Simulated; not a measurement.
Method: DFT PBE, scalar-relativistic, plane waves, PAW, and for the lanthanide a 4f-in-core norm-conserving potential. All cells share a 660 eV cutoff and Γ-centred k meshes spaced at most about 0.3 Å⁻¹ (about 0.25 or finer for metals, 2π included). No spin polarisation.

Each guess is relaxed in cell and atoms at zero pressure, on a coarse mesh first where it starts far from rest and then on a converged one. The steps can't lower the symmetry of the start, but it can rise. Energies are static (0 K, no zero-point motion).

Two unrelaxed guesses for Pr2SbSe2:

A.

```cif
data_structure
_symmetry_space_group_name_H-M 'P4/mmm'
_symmetry_Int_Tables_number 123
_cell_length_a 4.9516
_cell_length_b 4.9516
_cell_length_c 7.0473
_cell_angle_alpha 90.000
_cell_angle_beta 90.000
_cell_angle_gamma 90.000
_cell_volume 172.78
loop_
_atom_site_label
_atom_site_type_symbol
_atom_site_symmetry_multiplicity
_atom_site_Wyckoff_symbol
_atom_site_fract_x
_atom_site_fract_y
_atom_site_fract_z
_atom_site_occupancy
Pr1 Pr 2 h 0.50000 0.50000 0.76168 1
Sb1 Sb 1 a 0.00000 0.00000 0.00000 1
Se1 Se 2 g 0.00000 0.00000 0.28001 1
```

B.

```cif
data_structure
_symmetry_space_group_name_H-M 'Fmmm'
_symmetry_Int_Tables_number 69
_cell_length_a 6.9236
_cell_length_b 6.9410
_cell_length_c 12.8389
_cell_angle_alpha 90.000
_cell_angle_beta 90.000
_cell_angle_gamma 90.000
_cell_volume 616.99
loop_
_atom_site_label
_atom_site_type_symbol
_atom_site_symmetry_multiplicity
_atom_site_Wyckoff_symbol
_atom_site_fract_x
_atom_site_fract_y
_atom_site_fract_z
_atom_site_occupancy
Pr1 Pr 8 f 0.75000 0.75000 0.25000 1
Sb1 Sb 4 a 0.00000 0.00000 0.00000 1
Se1 Se 8 i 0.50000 0.00000 0.11054 1
```

Question: Do they relax into the same structure? If not, which is lower?

Answer: No. A ends lower, by 18 meV/atom. A: P4/mmm at 34.6 Å³/atom → P4/mmm at 35.3 Å³/atom; B: Fmmm at 30.8 Å³/atom → I4/mmm at 29.7 Å³/atom. Counting Sb or Se atoms around Pr (for each partner element, those within 1.25 times its shortest distance or 1.15 times the sum of covalent radii, where it is the nearest in units of that sum or under 1.3; a plus sign parts groups by distance over the sum of covalent radii), the end of A and the end of B both have Pr 4+4. End of A. Conventional cell: a = 3.773 Å, c = 12.387 Å. Around Pr lie 4 Se at 2.97 Å, 4 Sb at 3.64 Å and 4 Pr at 3.77 Å; Sb has 8 Pr at 3.64 Å, 2 Se at 3.77 Å and 4 Sb at 3.77 Å; Se is surrounded by 4 Pr at 2.97 Å, 1 Sb at 3.77 Å and 4 Se at 3.77 Å. End of B. Conventional cell: a = 5.669 Å, c = 9.256 Å. Pr has 4 Se at 2.95 Å and 4 Sb at 3.66 Å; around Sb lie 2 Se at 3.11 Å and 8 Pr at 3.66 Å; around Se lie 4 Pr at 2.95 Å, 1 Se at 3.03 Å and 1 Sb at 3.11 Å.

Ends held by symmetry can be saddle points. Neither end is the lowest form computed: that has space group P-3m1 (No. 164) and lies 65 meV/atom below the better end. For metals, differences of a few meV/atom aren't resolved. No dispersion correction is applied, so the spacing and binding between layers, chains or molecules are poorly described (P4/mmm), and this can change margins and order among such cells. These runs have no spin–orbit coupling, which can matter for Sb. In P4/mmm, I4/mmm an odd number of valence electrons (the lanthanide is held trivalent, its 4f shell in the core) allows no gap without spin; another valence of the lanthanide, a larger cell or a magnetic state could open one. Some candidate types were left out of the draw beforehand, so a known form may be missing.

The lanthanide is trivalent by construction, without f bands, f moments or other valences.
